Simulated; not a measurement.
Method: DFT PBE, scalar-relativistic, plane waves, PAW, and for the lanthanide a 4f-in-core norm-conserving potential. Each cell gets a short relaxation within its symmetry: 690 eV, a coarse mesh through Γ, smearing of 0.2 eV, at most 16 steps to 0.08 eV/Å and 0.8 GPa. No spin polarisation. Energies are free energies per atom, good to about 0.1 eV/atom between metallic cells, end volumes are rough, and groups of ends are read at 0.1 Å.

Two trial cells of Ho4Ti, not yet relaxed:

A.

```cif
data_structure
_symmetry_space_group_name_H-M 'I4/mmm'
_symmetry_Int_Tables_number 139
_cell_length_a 4.9813
_cell_length_b 4.9813
_cell_length_c 9.9138
_cell_angle_alpha 90.000
_cell_angle_beta 90.000
_cell_angle_gamma 90.000
_cell_volume 246.00
loop_
_atom_site_label
_atom_site_type_symbol
_atom_site_symmetry_multiplicity
_atom_site_Wyckoff_symbol
_atom_site_fract_x
_atom_site_fract_y
_atom_site_fract_z
_atom_site_occupancy
Ho1 Ho 4 c 0.00000 0.50000 0.00000 1
Ho2 Ho 4 e 0.00000 0.00000 0.22770 1
Ti1 Ti 2 a 0.00000 0.00000 0.00000 1
```

B.

```cif
data_structure
_symmetry_space_group_name_H-M 'P4/mmm'
_symmetry_Int_Tables_number 123
_cell_length_a 4.7542
_cell_length_b 4.7542
_cell_length_c 6.1894
_cell_angle_alpha 90.000
_cell_angle_beta 90.000
_cell_angle_gamma 90.000
_cell_volume 139.89
loop_
_atom_site_label
_atom_site_type_symbol
_atom_site_symmetry_multiplicity
_atom_site_Wyckoff_symbol
_atom_site_fract_x
_atom_site_fract_y
_atom_site_fract_z
_atom_site_occupancy
Ho1 Ho 4 i 0.00000 0.50000 0.26189 1
Ti1 Ti 1 a 0.00000 0.00000 0.00000 1
```

Question: Does the order of the two change on relaxation?

Answer: As given, B is lower by 0.19 eV/atom. Relaxed, A is lower by 0.29 eV/atom, so the order turns round. A goes from I4/mmm at 24.6 Å³/atom to I4/mmm at 29.7 Å³/atom and gains 0.60 eV/atom. B goes from P4/mmm at 28.0 Å³/atom to P4/mmm at 33.0 Å³/atom and gains 0.12 eV/atom. The closest pair in A goes from Ho–Ti at 2.26 Å to Ho–Ti at 2.68 Å. The closest pair in B goes from Ho–Ti at 2.88 Å to Ho–Ti at 2.99 Å. At the end: counting all near atoms (those within 1.25 times the shortest distance at each site; a plus sign parts nearer from farther groups; a slash parts the counts of unlike sites), A has Ho 2/1+4, Ti 6 and B has Ho 2+6, Ti 8.

The lanthanide is trivalent by construction, without f bands, f moments or other valences.

Time and hardware: of two of the runs behind this (PBE cell relaxation; inputs of 5 atoms), the shorter needed 45 s of wall time and the longer 1.8 min, on one thread of AMD EPYC 7R43 (Zen 3). Launch command: `dft run input.yaml --threads 1 --pin off --max-ram 2816MiB --backend cpu --events-out ev --progress --plain --runs-dir out`. The hosts were shared, so the times are rough. The program was a development build.
